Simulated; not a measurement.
## Which arrangement of a defect in rocksalt KCl is lowest?

Calculated with an electronic-structure code (density functional theory, PAW, plane waves); no spin–orbit coupling unless a column names it. Supercell Cl32K30Sb2, charge 0, a = 12.487 Å, b = 12.487 Å, c = 12.487 Å, α = 90.00°, β = 90.00°, γ = 90.00°, the single k point (¼, ¼, ¼) without its symmetry partners. All starts hold the same atoms, so total energies compare directly. Each was relaxed with PBEsol in a fixed cell; other functionals are single points on PBEsol atoms.

Starts (places in fractions of the cell):
- start 1: Sb started on a K site and Sb started on a K site, 6.24 Å apart on the ideal sites at (0.500, 0.500, 0.500; 0.000, 0.500, 0.500)
- start 2: Sb started on a K site and Sb started on a K site, 10.81 Å apart on the ideal sites at (0.500, 0.500, 0.500; 0.000, 0.000, 0.000)
- start 3: Sb started on a K site and Sb started on a K site, 4.41 Å apart on the ideal sites at (0.500, 0.500, 0.500; 0.250, 0.250, 0.500)
- start 4: Sb started on a K site and Sb started on a K site, 7.65 Å apart on the ideal sites at (0.500, 0.500, 0.500; 0.250, 0.250, 0.000)

**Question.** Which start is likely to end lowest, and by about how much?

**Answer.** PBEsol: start 3, by 1.76 eV over the next; HSE06: start 3, by 1.87 eV over the next.

| start | PBEsol energy above the lowest (eV) | HSE06 energy above the lowest (eV) | moment (μB; PBEsol, HSE06) | nearest atoms at the end (Å) |
| --- | --- | --- | --- | --- |
| start 1 | 1.76 | 1.87 | 0 (no spin) | Cl 2.63, Cl 2.68, Cl 2.69 |
| start 2 | 2.58 | 2.73 | 0 (no spin) | Cl 2.78, Cl 2.78, Cl 2.81, Cl 2.83 |
| start 3 | 0.00 | 0.00 | 0 (no spin) | Cl 2.52, Sb 2.66, Cl 3.32, Cl 3.36 |
| start 4 | 2.53 | 2.68 | 0 (no spin) | Cl 2.78, Cl 2.79, Cl 2.82, Cl 2.83 |

The functionals agree on the lowest. By HSE06 the Boltzmann weight of the second against the lowest is about 4e-10 at 1000 K, before site counts and vibrations. In start 1 the two lie half a cell apart, so each meets a partner on both sides. By HSE06, against the pair started farthest apart (start 2), the nearest (start 3) lies 2.73 eV lower; the far pair isn't yet free of its partner and images.

Nearest atoms count from the first placed atom, else from the first vacant site. Each end is a point of small forces, not tested as a minimum, and a lower structure may exist that no start reached.

Timing: 8 timed runs behind this (inputs of 64 atoms) took 25 to 42 s of wall time each (median 40 s), on one NVIDIA GB300 GPU, with 8 threads of Arm Neoverse V2. Of these: PBEsol relaxation (2 runs), 34 to 42 s each; HSE06 single point (4 runs), 40 to 42 s each. Launch command: `dft run in.yaml --threads 8 --pin off --max-ram 118750MiB --runs-dir r --events-out ev --progress --plain --backend cuda --devices 0,`. Each time covers all that its run computed. The hosts were shared with other jobs. The program was a development build.
